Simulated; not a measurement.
**Polymorphs of Si2Bi2S**

Computed with an electronic-structure code, DFT PBE, scalar-relativistic, plane waves, PAW. All cells share a 420 eV cutoff and Γ-centred k meshes spaced at most about 0.3 Å⁻¹ (about 0.25 or finer for metals, 2π included). No spin polarisation.

The zero of energy is the elements' standard structures at the same level; no fitted shifts are applied.

These are static total energies at zero pressure. Larger cells and other orderings weren't all tried, so the list isn't exhaustive. No dispersion correction is applied, so the spacing and binding between layers, chains or molecules are poorly described (P-3m1 at 31.5 Å³/atom), and this can change margins and order among such cells. These runs have no spin–orbit coupling, which can matter for Bi. The reference form of S is held partly by dispersion forces, which this level lacks.

Invented guesses were relaxed alike, and ends that match in structure were merged. ΔE counts from the first row. Coordination counts S or Si atoms around Bi (for each partner element, those within 1.25 times its shortest distance or 1.15 times the sum of covalent radii, where it is the nearest in units of that sum or under 1.3; the shortest distance is added where it exceeds 1.18 times the sum of covalent radii; a slash parts the counts of unlike sites). The ends were matched against large subsets of the Crystallography Open Database and the Materials Project, so a missing match doesn't prove that a structure is unreported.

| # | reached from | type and space group | atoms | Å³/atom | coordination | ΔE (meV/atom) | gap on mesh (eV) | in databases |
| --- | --- | --- | --- | --- | --- | --- | --- | --- |
| 1 | LaAl2Ge2 type (P-3m1) | P-3m1 (No. 164) | 5 | 23.6 | Bi 7 | 0 | 0.00 | no match |
| 2 | random cell | P-3m1 (No. 164) | 5 | 31.5 | Bi 3 | 38 | 0.00 | no match |
| 3 | LaGe2Rh2 type (I4/mmm) | I4/mmm (No. 139) | 5 | 24.1 | Bi 4 | 218 | 0.00 | no match |
| 4 | random cell | P6/mmm (No. 191) | 5 | 25.9 | Bi 2 | 339 | 0.00 | no match |
| 5 | random cell | P6/mmm (No. 191) | 5 | 27.3 | Bi 1 from 3.4 Å | 364 | 0.00 | no match |
| 6 | random cell | P-6m2 (No. 187) | 5 | 33.2 | Bi 2/9 | 623 | 0.00 | no match |

The lowest: Space group P-3m1 (No. 164), trigonal, a = 3.767 Å, c = 9.616 Å. Si has 3 Si at 2.41 Å and 4 Bi at 3.15–3.32 Å; around Bi lie 3 S at 2.96 Å, 4 Si at 3.15–3.32 Å and 6 Bi at 3.77 Å; S is surrounded by 6 Bi at 2.96 Å. Its energy over the elements is +0.17 eV/atom. The separate elements lie lower, so it is unstable against them. An observed structure of this formula, if there is one, may be missing.

```xyz
5
Lattice="3.7674 0.0000 0.0000 -1.8837 3.2627 0.0000 0.0000 0.0000 9.6159" Properties=species:S:1:pos:R:3 pbc="T T T"
Si    1.8837    1.0876    4.2926
Si    0.0000    2.1751    5.3233
Bi    1.8837    1.0876    7.6076
Bi    0.0000    2.1751    2.0083
S     0.0000    0.0000    0.0000
```

The second: Space group P-3m1 (No. 164), trigonal, a = 4.227 Å, c = 10.173 Å. Si has 1 S at 2.13 Å and 3 Bi at 2.73 Å; Bi has 3 Si at 2.73 Å; S has 2 Si at 2.13 Å. Counting S or Si atoms around Bi, the first has Bi 7 and the second has Bi 3. The first holds Si–Si nets (shortest 2.41 Å); in the second the shortest Si–Si distance is 4.23 Å. Cells relaxed within their symmetry can be saddle points. Some structure types and database cells were kept out of the candidates from the start, so a known form may be missing.
